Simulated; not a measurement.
# A strain series on YSb (zincblende): epitaxial in the plane normal to [111]

Zincblende YSb, relaxed with r2SCAN in a PAW code, then strained (epitaxial in the plane normal to [111]; changes of length per length, axes as in the cell below) with the atoms relaxed again within the symmetry that is left. It is cubic, F-43m (No. 216); a = 6.937 Å in the conventional setting, 41.72 Å³ an atom. Around Y lie 4 Sb at 3.00 Å; around Sb lie 4 Y at 3.00 Å. These are computed values for a spin-unpolarised cell that may be hypothetical; none is a measurement.

```
Y Sb
1.0
     0.00000    3.46826    3.46826
     3.46826    0.00000    3.46826
     3.46826    3.46826    0.00000
Y Sb
1 1
Direct
  0.00000 0.00000 0.00000
  0.25000 0.25000 0.25000
```

Gaps are the least over each mesh (PBE 6×6×6, r2SCAN 6×6×6, HSE06 4×4×4 when unstrained) and the special points, which keep their unstrained names; stress is the change from the unstrained cell, compression positive.

```csv
strain (%),free normal strain (%),"gap, PBE (eV)","gap, r2SCAN (eV)","gap, HSE06 (eV)","edges, HSE06","in-plane stress, r2SCAN (GPa)","energy rise, r2SCAN (meV/atom)"
-5.86,+6.96,1.145,1.428,1.732,X,+2.46,36.1
-5.15,+6.20,1.189,1.472,1.783,X,+2.15,27.6
-1.33,+1.84,1.391,1.682,2.023,X,+0.46,1.7
-0.35,+0.48,1.440,1.734,2.081,X,+0.13,0.1
0.0,0.00,1.458,1.752,2.101,X,0.00,0.0
+2.66,-4.07,1.371,1.656,1.987,X,-0.95,6.5
+4.12,-7.00,1.336,1.614,1.925,X,-1.32,15.0
```

Between zero and the nearest strains the slope of the HSE06 gap against strain is +0.057 eV per percent for negative and -0.043 for positive strain; it falls either way, as happens when edge states split or other valleys take over.

No spin-orbit coupling is included; it can move band edges with weight on the heavy atoms by tenths of an eV.

The meshes of the hybrids are coarse, so their gaps aren't converged to the digits shown.

Wall times with 2 atoms in the input: PBE single point (7 runs), 1.1 to 2.2 s each; r2SCAN single point (7 runs), 2.5 to 4.3 s each; HSE06 single point (7 runs), 21 to 39 s each. They ran on 2 to 4 threads of Intel Xeon Platinum 8488C (Sapphire Rapids) or Intel Xeon Platinum 8559C (Emerald Rapids), where recorded. Launch command of the longest: `dft run input.yaml --threads 2 --pin off --max-ram 2211MiB --backend cpu --events-out ev --progress --plain --runs-dir out`. Each time covers all that its run computed. Some hosts were shared with other jobs. The program was a development build.
